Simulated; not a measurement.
## A trial form of HfN

All numbers below come from an electronic-structure code, DFT PBE, scalar-relativistic, plane waves, PAW. Cutoff 420 eV, Gaussian smearing, Γ-centred meshes. In-plane cell and atoms relax first on a coarse mesh and then on a finer one. In metals the finer mesh still leaves noise of several meV/atom or more. The steps can't lower the symmetry of their start. No spin polarisation.

The cell of HfN is invented: species swapped into a sheet modelled on a layer of SbAu, with Hf on the Au sites and N on the Sb sites. The dimensions are guesses.

The sheet is periodic along a and b; c holds vacuum.

```
CELL_PARAMETERS angstrom
4.12028 0.00000 0.00000
-2.06014 3.56826 0.00000
0.00000 0.00000 14.00000
ATOMIC_POSITIONS crystal
Hf 0.00000 0.00000 0.50000
N 0.33333 0.66667 0.50000
```

Formation energies are uncorrected and refer to the elements' standard structures at the same level (N₂ as a molecule).

Problem. What does it relax into?

Solution. The symmetry stays p-6m2 (No. 78). The area per atom shrinks by 26.6 %, from 7.4 to 5.4 Å². The shortest distance goes from 2.38 Å (Hf–N) to 2.04 Å (Hf–N). The energy falls by about 1.2 eV/atom (the start's value is from the coarse mesh). The program sets the height of the box itself, so the height of the cell differs between start and end. In-plane cell: a = 3.530 Å, b = 3.530 Å, γ = 120.0°, thickness 0.00 Å between the outermost nuclei. Hf at height 0.00 Å has 3 N at 2.04 Å; N at height 0.00 Å has 3 Hf at 2.04 Å.

```yaml
crystal:
  periodic: [true, true, false]
  lattice:
    - [3.52970, 0.00000, 0.00000]
    - [-1.76485, 3.05681, 0.00000]
    - [0.00000, 0.00000, 23.80000]
  atoms:
    - { symbol: Hf, position: [0.00000, 0.00000, 0.29412] }
    - { symbol: N, position: [0.33333, 0.66667, 0.29412] }
```

Problem. Give its energy and gap.

Solution. The energy over the elements is −0.48 eV/atom and the gap on the 18×18×1 mesh of the 2-atom cell is 0 eV (a metal).

A negative formation energy is needed for stability but isn't enough: competing phases decide.

The last run used Gaussian smearing of 0.10 eV. These runs have no spin–orbit coupling, which can matter for Hf. The cell is a metal run without spin; a magnetic state may lie lower. Symmetry constrained the relaxation, so the result can be a saddle point.

Wall time of the runs with 2 atoms in the input, where recorded: PBE single point, 5.4 s; PBE cell relaxation (2 runs), 46 to 76 s each. They ran on one thread of AMD EPYC 7R43 (Zen 3). Launch command: `dft run input.yaml --threads 1 --pin off --max-ram 2048MiB --backend cpu --events-out ev --progress --plain --runs-dir out`. Each time covers all that its run computed. The hosts were shared, and the program was a development build.
